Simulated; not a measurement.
# BeO: a nudged elastic band by PAW and LAPW

Aim: the energy along a path in BeO (path to the inverted structure), by PAW and LAPW. All periodic images move together. Both runs start alike, so that frozen cores can be judged against all electrons.

Method: DFT PBE, scalar-relativistic.

## Step 1: The structure to begin with

The cell holds 4 atoms (Be2O2): a = 2.694 Å, b = 2.694 Å, c = 4.393 Å, α = 90.00°, β = 90.00°, γ = 120.00°.

Structure file:

```
Be O
1.0
     2.69400    0.00000    0.00000
    -1.34700    2.33307    0.00000
     0.00000    0.00000    4.39300
Be O
2 2
Direct
  0.33333 0.66667 0.50000
  0.66667 0.33333 0.00000
  0.33333 0.66667 0.87500
  0.66667 0.33333 0.37500
```

The cell comes from a crystallographic database entry that wasn't checked; take it as a given geometry, which may be far from equilibrium.

## Step 2: PAW with frozen cores

Input file input.yaml:

```yaml
crystal:
  lattice:
    - [2.694, 0.0, 0.0]
    - [-1.347, 2.3330724378, 0.0]
    - [0.0, 0.0, 4.393]
  atoms:
    - { symbol: Be, position: [0.3333333333, 0.6666666667, 0.5] }
    - { symbol: Be, position: [0.6666666667, 0.3333333333, 0.0] }
    - { symbol: O, position: [0.3333333333, 0.6666666667, 0.875] }
    - { symbol: O, position: [0.6666666667, 0.3333333333, 0.375] }
kpoints:
  mp_grid: { grid: [9, 9, 5] }
scf:
  occupations: { method: fermi_dirac, width: 0.02 }
hamiltonian:
  xc: pbe
  pseudopotentials: { kind: paw }
output:
  forces: true
neb:
  images: 5
  f_tol: 0.05
  max_iterations: 40
  relax_end_points: true
  final_atoms:
    - { symbol: Be, position: [0.3333333333, 0.6666666667, 0.375] }
    - { symbol: Be, position: [0.6666666667, 0.3333333333, -0.125] }
    - { symbol: O, position: [0.3333333333, 0.6666666667, 1.0] }
    - { symbol: O, position: [0.6666666667, 0.3333333333, 0.5] }
```

Command:

```
dft run input.yaml --threads 4 --pin off --max-ram 8192MiB --backend cpu --events-out ev --progress --plain --runs-dir out
```

Output, shortened:

```text
Warning: neb: disabling space-group detection — the band's intermediate images generally break the endpoint symmetry, so no spatial operation reduces the k-mesh or symmetrises the density, except that a semilocal band can use its path's symmetry ahead of convergence; time reversal is [...]
Pseudopotentials: kind: paw
Pseudopotential: Be, paw, valence charge 2, recommended cutoff 420 eV (normal)
Pseudopotential: O, paw, valence charge 6, recommended cutoff 420 eV (normal)
Functional definition: PBE
[...]
parallel-image band execution: 4 concurrent image workers
NEB image 0
Crystal: 4 atoms, lattice volume = 27.611 Å³
Basis set: ecut = 420 eV, 549 PW (Γ), exchange–correlation on 40×40×60 points (8 copies of the dense FFT grid, shifted against one another)
Bands: 12, of which v1, the nominal top of the filled ones, is band 8 counted from 1 (7 counted from 0)
Symmetry: 1 space group operations
k-points: 203 of 405 (time reversal used)
[...]
SCF iter   1: F=—  HF=-1326.401814 eV  |F-HF|=—  |Δ(HF+E_count)|=         —  Δρ=6.96e-4  dr2=1.47e-5  ethr=1.77e-3  ⟨swp⟩=6.2  Hψ=15364  notcnv=0
[...]
NSCF: frozen V_eff on 203 k-points
NEB image 6
[...]
SCF iter   3: F=—  HF=-1326.402498 eV  |F-HF|=—  |Δ(HF+E_count)|=   9.07e-5  Δρ=5.12e-4  dr2=4.94e-5  ethr=7.28e-8  ⟨swp⟩=2.0  Hψ=4060  notcnv=0
[...]
NSCF: frozen V_eff on 203 k-points
NEB end point (image 0): max|allowed force component| = 1.039e-1 eV/Å (the criterion of neb.relax_end_points is 1.000e-2)
[...]
NEB image 0, for its relaxation
[...]
NEB image 0, for its relaxation
[...]
NEB image 0, for its relaxation
[...]
NEB image 0, for its relaxation
[...]
NEB image 0, for its relaxation
[...]
NEB image 0, for its relaxation
[...]
NEB image 0, for its relaxation
[...]
NEB image 0
[...]
NSCF: frozen V_eff on 203 k-points
NEB end point (image 0): relaxed in 111 SCF iterations, 0.001060 eV lower, largest move of an atom 0.005 Å; tested for a saddle point, 0 escaped on the way
NEB image 6, for its relaxation
[...]
NEB image 6, for its relaxation
[...]
NEB image 6, for its relaxation
[...]
NEB image 6, for its relaxation
[...]
NEB image 6, for its relaxation
[...]
NEB image 6, for its relaxation
[...]
NEB image 6, for its relaxation
[...]
NEB image 6, for its relaxation
[...]
NEB image 6, for its relaxation
[...]
NEB image 6, for its relaxation
[...]
NEB image 6, for its relaxation
[...]
NEB image 6, for its relaxation
[...]
NEB image 6, for its relaxation
[...]
NEB image 6, for its relaxation
```

## Step 3: The log goes on: path to the inverted structure

The log, continued, shortened:

```text
[...]
NEB image 6, for its relaxation
[...]
NEB image 6, for its relaxation
[...]
NEB image 6
[...]
NSCF: frozen V_eff on 203 k-points
NEB end point (image 6): relaxed in 111 SCF iterations, 0.001061 eV lower, largest move of an atom 0.005 Å; tested for a saddle point, 0 escaped on the way
NEB image 1
Symmetry: 12 space group operations
k-points: 36 of 405 (time reversal used)
[...]
NEB image 2
[...]
NEB image 3
[...]
NEB image 4
[...]
NEB image 5
[...]
  image     s (Å)  Δ vs image 0  max|band force component| (eV/Å)
      0    0.0000      0.000000                                 —
      1    0.1797      0.213390                          3.440e-6
      2    0.3594      0.539741                          1.948e-5
  *   3    0.5391      0.680061                          2.227e-5
      4    0.7187      0.539738                          1.961e-5
      5    0.8984      0.213386                          3.751e-6
      6    1.0781      0.000001                                 —
  saddle-point geometry (image 3):
  cell:  # Å, volume = 27.6113 Å³
    - [2.694, 0.0, 0.0]
    - [-1.347, 2.3330724378, 0.0]
    - [0.0, 0.0, 4.393]
  atoms:
    - { symbol: Be, position: [0.333333257271751, 0.6666665066830187, 0.43749988236034065] }
    - { symbol: Be, position: [0.6666667415356085, 0.33333349385983696, -0.06250014912561393] }
    - { symbol: O, position: [0.33333329697571856, 0.6666665772728424, 0.9375001209569188] }
    - { symbol: O, position: [0.6666667042169216, 0.3333334221843015, 0.43750014580835456] }
```

Wall time 38 s (4 threads of AMD EPYC 9R45 (Zen 5), shared host); peak memory 0.91 GiB.

## Step 4: Images and barrier

The 5 inner images lie between the fixed ends 0 and 6. Energy is taken from image 0, and the path length is the program's own coordinate along the band.

| image | path (Å) | energy (eV) | Be1 x y z (Å) | O3 x y z (Å) | band force (eV/Å) |
| --- | --- | --- | --- | --- | --- |
| 0 | 0.000 | 0.0000 | 0.00 1.56 2.19 | 0.00 1.56 3.85 | - |
| 1 | 0.180 | 0.2134 | 0.00 1.56 2.10 | 0.00 1.56 3.94 | 0.000 |
| 2 | 0.359 | 0.5397 | 0.00 1.56 2.01 | 0.00 1.56 4.03 | 0.000 |
| 3* | 0.539 | 0.6801 | 0.00 1.56 1.92 | 0.00 1.56 4.12 | 0.000 |
| 4 | 0.719 | 0.5397 | 0.00 1.56 1.83 | 0.00 1.56 4.21 | 0.000 |
| 5 | 0.898 | 0.2134 | 0.00 1.56 1.74 | 0.00 1.56 4.30 | 0.000 |
| 6 | 1.078 | 0.0000 | 0.00 1.56 1.65 | 0.00 1.56 4.39 | - |

The star marks the climbing image.

image, energy (eV) and a bar:
```
        0      0.000 
        1      0.213 #########
        2      0.540 ########################
        3      0.680 ##############################
        4      0.540 ########################
        5      0.213 #########
        6      0.000
```

The band as a trajectory file:

```xyz
4
Lattice="2.694 0.000 0.000 -1.347 2.333 0.000 0.000 0.000 4.393" Properties=species:S:1:pos:R:3 pbc="T T T" image=0 dE=0.0000
Be    0.000    1.555    2.191
Be    1.347    0.778   -0.005
O     0.000    1.555    3.849
O     1.347    0.778    1.652
4
Lattice="2.694 0.000 0.000 -1.347 2.333 0.000 0.000 0.000 4.393" Properties=species:S:1:pos:R:3 pbc="T T T" image=1 dE=0.2134
Be    0.000    1.555    2.102
Be    1.347    0.778   -0.095
O     0.000    1.555    3.939
O     1.347    0.778    1.742
4
Lattice="2.694 0.000 0.000 -1.347 2.333 0.000 0.000 0.000 4.393" Properties=species:S:1:pos:R:3 pbc="T T T" image=2 dE=0.5397
Be    0.000    1.555    2.012
Be    1.347    0.778   -0.185
O     0.000    1.555    4.029
O     1.347    0.778    1.832
4
Lattice="2.694 0.000 0.000 -1.347 2.333 0.000 0.000 0.000 4.393" Properties=species:S:1:pos:R:3 pbc="T T T" image=3 dE=0.6801
Be    0.000    1.555    1.922
Be    1.347    0.778   -0.275
O     0.000    1.555    4.118
O     1.347    0.778    1.922
4
Lattice="2.694 0.000 0.000 -1.347 2.333 0.000 0.000 0.000 4.393" Properties=species:S:1:pos:R:3 pbc="T T T" image=4 dE=0.5397
Be    0.000    1.555    1.832
Be    1.347    0.778   -0.364
O     0.000    1.555    4.208
O     1.347    0.778    2.012
4
Lattice="2.694 0.000 0.000 -1.347 2.333 0.000 0.000 0.000 4.393" Properties=species:S:1:pos:R:3 pbc="T T T" image=5 dE=0.2134
Be    0.000    1.555    1.742
Be    1.347    0.778   -0.454
O     0.000    1.555    4.298
O     1.347    0.778    2.102
4
Lattice="2.694 0.000 0.000 -1.347 2.333 0.000 0.000 0.000 4.393" Properties=species:S:1:pos:R:3 pbc="T T T" image=6 dE=0.0000
Be    0.000    1.555    1.652
Be    1.347    0.778   -0.544
O     0.000    1.555    4.388
O     1.347    0.778    2.191
```

## Step 5: LAPW, all electrons

input.yaml: that of step 2 with these lines changed.

```diff
@@ -16,3 +16,3 @@
   xc: pbe
-  pseudopotentials: { kind: paw }
+  pseudopotentials: { kind: all_electron, lapw: { basis_error: 0.001 } }
 output:
```

Command:

```
dft run input.yaml --threads 4 --pin off --max-ram 8192MiB --backend cpu --events-out ev --progress --plain --runs-dir out
```

Output, shortened:

```text
Warning: neb: disabling space-group detection — the band's intermediate images generally break the endpoint symmetry, so no spatial operation reduces the k-mesh or symmetrises the density, except that a semilocal band can use its path's symmetry ahead of convergence; time reversal is [...]
LAPW: plane waves up to 10.812 Å⁻¹, error target 1.0e-3 eV per atom; small_component_spin mean_spin; Be in spheres of 0.728 Å, 4 of its electrons in bands, Dirac shells []; O in spheres of 0.869 Å, 8 of its electrons in bands, Dirac shells []
[...]
Pseudopotentials: kind: all_electron
Pseudopotential: Be, LAPW, valence charge 4, Koelling and Harmon's equation, gaussian nucleus
Pseudopotential: O, LAPW, valence charge 8, Koelling and Harmon's equation, gaussian nucleus
[... 1 set-up line as earlier in the session ...]
[...]
parallel-image band execution: 4 concurrent image workers
[...]
Symmetry: 4 space group operations
[...]
the basis was enlarged: its passes take 258.1 KiB over the memory plan, 1 of 1 planned eigensolver slots
[...]
NEB image 2
[...]
the basis was enlarged: its passes take 247.4 KiB over the memory plan, 1 of 1 planned eigensolver slots
[...]
NEB image 3
[...]
the basis was enlarged: its passes take 235.4 KiB over the memory plan, 1 of 1 planned eigensolver slots
[...]
NEB image 4
[...]
the basis was enlarged: its passes take 247.4 KiB over the memory plan, 1 of 1 planned eigensolver slots
[...]
NEB image 5
[...]
the basis was enlarged: its passes take 258.1 KiB over the memory plan, 1 of 1 planned eigensolver slots
[...]
NEB iter   1: max|band force component| = 3.344e-6 eV/Å  barrier→ = 0.6796 eV  barrier← = 0.6796 eV  CI = image 3  Δτ_max = 0.0000 Å  (52 SCF iters)
NEB image 1
[...]
NEB image 2
```

## Step 6: The log goes on: path to the inverted structure, LAPW in place of PAW files

Output, continued, shortened:

```text
[...]
NEB image 3
[...]
NEB image 4
[...]
NEB image 5
[...]
NEB image 1
NSCF: frozen V_eff on 203 k-points
NEB image 2
NSCF: frozen V_eff on 203 k-points
NEB image 4
NSCF: frozen V_eff on 203 k-points
NEB image 5
NSCF: frozen V_eff on 203 k-points
NEB image 3
NSCF: frozen V_eff on 203 k-points
[...]
NEB image 3, as the band closes
[...]
NEB point 1 about image 3
[...]
NEB point 2 about image 3
[...]
NEB point 3 about image 3
[...]
NEB point 4 about image 3
[...]
  image     s (Å)  Δ vs image 0  max|band force component| (eV/Å)
      0    0.0000      0.000000                                 —
      1    0.1797      0.213155                          5.288e-5
      2    0.3594      0.539335                          3.950e-5
  *   3    0.5391      0.679606                          3.641e-5
      4    0.7188      0.539335                          3.688e-5
      5    0.8985      0.213155                          4.681e-5
      6    1.0782      0.000000                                 —
  saddle-point geometry (image 3):
  cell:  # Å, volume = 27.6113 Å³
    - [2.694, 0.0, 0.0]
    - [-1.347, 2.3330724378, 0.0]
    - [0.0, 0.0, 4.393]
  atoms:
    - { symbol: Be, position: [0.3333333707967452, 0.6666667003618533, 0.437500427621005] }
    - { symbol: Be, position: [0.6666666282393452, 0.33333329773570397, -0.06250042589098913] }
    - { symbol: O, position: [0.33333332355478107, 0.6666666403524147, 0.9374993909505636] }
    - { symbol: O, position: [0.6666666774091283, 0.33333336155002763, 0.4375006073194209] }
```

Run time: 8.1 min. Hardware: 4 threads of AMD EPYC 9R45 (Zen 5), shared host; peak memory 3.6 GiB.

## Step 7: The band, image by image

Images 0 and 6 are the ends. Energies count from image 0; the path length is the program's own measure over all atoms.

| image | path (Å) | energy (eV) | Be1 x y z (Å) | O3 x y z (Å) | band force (eV/Å) |
| --- | --- | --- | --- | --- | --- |
| 0 | 0.000 | 0.0000 | 0.00 1.56 2.19 | 0.00 1.56 3.85 | - |
| 1 | 0.180 | 0.2132 | 0.00 1.56 2.10 | 0.00 1.56 3.94 | 0.000 |
| 2 | 0.359 | 0.5393 | 0.00 1.56 2.01 | 0.00 1.56 4.03 | 0.000 |
| 3* | 0.539 | 0.6796 | 0.00 1.56 1.92 | 0.00 1.56 4.12 | 0.000 |
| 4 | 0.719 | 0.5393 | 0.00 1.56 1.83 | 0.00 1.56 4.21 | 0.000 |
| 5 | 0.898 | 0.2132 | 0.00 1.56 1.74 | 0.00 1.56 4.30 | 0.000 |
| 6 | 1.078 | 0.0000 | 0.00 1.56 1.65 | 0.00 1.56 4.39 | - |

The star marks the climbing image.

image, energy (eV) and a bar:
```
        0      0.000 
        1      0.213 #########
        2      0.539 ########################
        3      0.680 ##############################
        4      0.539 ########################
        5      0.213 #########
        6      0.000
```

## Step 8: What came out

| quantity | value |
| --- | --- |
| PAW: barrier forwards | 0.680 eV |
| PAW: barrier backwards | 0.680 eV |
| PAW: second end relative to first | 0.000 eV |
| PAW: highest image | 3 of 0 to 6, climbing |
| PAW: band iterations | 2 |
| LAPW: barrier forwards | 0.680 eV |
| LAPW: barrier backwards | 0.680 eV |
| LAPW: second end relative to first | 0.000 eV |
| LAPW: highest image | 3 of 0 to 6, climbing |
| LAPW: band iterations | 2 |

PAW: The barrier from the first end is 0.68 eV, 26 times kT at 300 K. The two ends lie within 1 meV of each other. The program found one negative curvature at the climbing image, so it is a first-order saddle. LAPW: The top lies 0.68 eV above the first end, or 26 kT at room temperature. One curvature at the top is negative and the next is not: a first-order saddle point. The highest points differ by 0 meV between the methods. Since every periodic image moves, this is not the barrier of a lone defect. LAPW took about 13 times as long as PAW (8.1 min against 38 s, on a shared host and with the outputs that each input asks for).
